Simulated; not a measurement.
CaGeN2 (ordering on zincblende) by several functionals

All numbers come from an electronic-structure code. The calculation is non-magnetic, and the structure need not be a phase that has been made.

Structure: CaGeN2 as one 8-atom ordering (I-42d) on the zincblende lattice, at its r2SCAN minimum. Space group I-42d (No. 122), tetragonal; a = 5.419 Å, c = 7.157 Å in the conventional setting, 13.13 Å³ an atom. Ca is surrounded by 4 N at 2.41 Å; N is surrounded by 2 Ge at 1.87 Å and 2 Ca at 2.41 Å; Ge is surrounded by 4 N at 1.87 Å.

```
CELL_PARAMETERS angstrom
-2.70944 2.70944 3.57844
2.70944 -2.70944 3.57844
2.70944 2.70944 -3.57844
ATOMIC_POSITIONS crystal
Ca 0.00000 0.00000 0.00000
N 0.37500 0.45453 0.57953
Ca 0.75000 0.25000 0.50000
N 0.20453 0.62500 0.07953
Ge 0.50000 0.50000 0.00000
N 0.87500 0.79547 0.42047
Ge 0.25000 0.75000 0.50000
N 0.54547 0.12500 0.92047
```

Relaxed lattice by functional, symmetry kept:

| functional | k mesh | a (Å) | c (Å) | volume (Å³/atom) |
| --- | --- | --- | --- | --- |
| PBE | 8×8×8 | 5.444 | 7.312 | 13.54 |
| r2SCAN | 6×6×6 | 5.419 | 7.157 | 13.13 |

Gaps on the r2SCAN cell, each the least over its mesh and the special points:

| level | k mesh | gap (eV) | kind | edges | least direct gap (eV) |
| --- | --- | --- | --- | --- | --- |
| PBE | 6×6×6 | 2.83 | direct | Γ | 2.83 |
| PBE+SOC | 6×6×6 | 2.83 | direct | Γ | 2.83 |
| r2SCAN | 6×6×6 | 3.35 | direct | Γ | 3.35 |
| HSE06 | 4×4×4 | 4.03 | direct | Γ | 4.03 |
| PBE0 | 4×4×4 | 4.73 | direct | Γ | 4.73 |
| G0W0@PBE (313 empty bands, 120 eV, 4×4×4) | 4×4×4 | 3.90 | – | Γ (mesh) | – |

PBE: smearing of 0.02 eV; the others have fixed occupations.
Wave cutoffs: 420 eV, 500 eV (r2SCAN).
The G0W0 gap is PBE's gap over the path plus the quasiparticle shift read on the mesh. G0W0 here is at a finite number of bands, screening cutoff and k mesh, not at the basis limit.

With HSE06 the gap is 4.03 eV and direct, at Γ. Spin-orbit coupling changes the PBE gap by 0.00 eV, to 2.83 eV.

Taking G0W0@PBE (313 empty bands, 120 eV, 4×4×4), 3.90 eV, as the yardstick (a computed one, not at the basis limit), HSE06 comes nearest, +0.13 eV off. The others: r2SCAN -0.55, PBE0 +0.83, PBE -1.07 eV. The yardstick's own error is a tenth of an eV or more. r2SCAN covers 43 % of the step from PBE to HSE06. For gaps to 0.1 eV, spin-orbit coupling (up to 0.01 eV here) can be left out. Among these functionals the gap stays direct.

r2SCAN (ground state on 6×6×6): The electronic dielectric tensor ε∞ is 5.29 along x and y, 4.97 along z. Born charges, averaged over directions: Ca +2.38, N -2.75, Ge +3.13 e. The program notes that the ground state's band table doesn't vouch for all the bands that the response reads.

Only the levels marked +SOC include spin-orbit coupling.

The meshes of the hybrids are coarse, so their gaps aren't converged to the digits shown.
